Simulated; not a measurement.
Theory: DFT PBE, scalar-relativistic, plane waves, PAW. All cells share a 420 eV cutoff and Γ-centred k meshes spaced at most about 0.3 Å⁻¹ (about 0.25 or finer for metals, 2π included). No spin polarisation.

All energies are static (0 K, no zero-point motion).

Two relaxed structures of Ta2Nb3B:

1.

```yaml
crystal:
  lattice:
    - [3.24277, 0.00000, 0.00000]
    - [0.00000, 3.24277, 0.00000]
    - [0.00000, 0.00000, 9.18440]
  atoms:
    - { symbol: Ta, position: [0.00000, 0.00000, 0.03127] }
    - { symbol: Ta, position: [0.50000, 0.50000, 0.48512] }
    - { symbol: Nb, position: [0.00000, 0.00000, 0.66834] }
    - { symbol: Nb, position: [0.00000, 0.00000, 0.30359] }
    - { symbol: Nb, position: [0.50000, 0.50000, 0.85121] }
    - { symbol: B, position: [0.50000, 0.50000, 0.16047] }
```

2.

```yaml
crystal:
  lattice:
    - [1.59533, 0.92106, 11.47570]
    - [-1.59533, 0.92106, 11.47570]
    - [0.00000, -1.84212, 11.47570]
  atoms:
    - { symbol: Ta, position: [0.89463, 0.89463, 0.89463] }
    - { symbol: Ta, position: [0.10537, 0.10537, 0.10537] }
    - { symbol: Nb, position: [0.50000, 0.50000, 0.50000] }
    - { symbol: Nb, position: [0.29627, 0.29627, 0.29627] }
    - { symbol: Nb, position: [0.70373, 0.70373, 0.70373] }
    - { symbol: B, position: [0.00000, 0.00000, 0.00000] }
```

Question: Which form is favoured at zero pressure, and by what margin per atom?

Answer: Cell 1 is lower, by 25 meV/atom. Cell 1 has space group P4mm (No. 99), 16.1 Å³/atom and no gap on its mesh; cell 2 has space group R-3m (No. 166), 16.9 Å³/atom and no gap. Counting Nb or Ta atoms around B (for each partner element, those within 1.25 times its shortest distance or 1.15 times the sum of covalent radii, where it is the nearest in units of that sum or under 1.3), cell 1 has B 10 and cell 2 has B 6. The denser one is the lower, and pressure would at first widen the difference. Both come from invented guesses. The lowest form computed isn't among them: it has space group I4/mmm (No. 139), 16.7 Å³/atom and lies 81 meV/atom below the best shown.

The k mesh leaves some 4 meV/atom of noise in the energy of each metallic cell. These runs have no spin–orbit coupling, which can matter for Ta. Cells relaxed within their symmetry can be saddle points. Some structure types and database cells were kept out of the candidates from the start, so a known form may be missing.
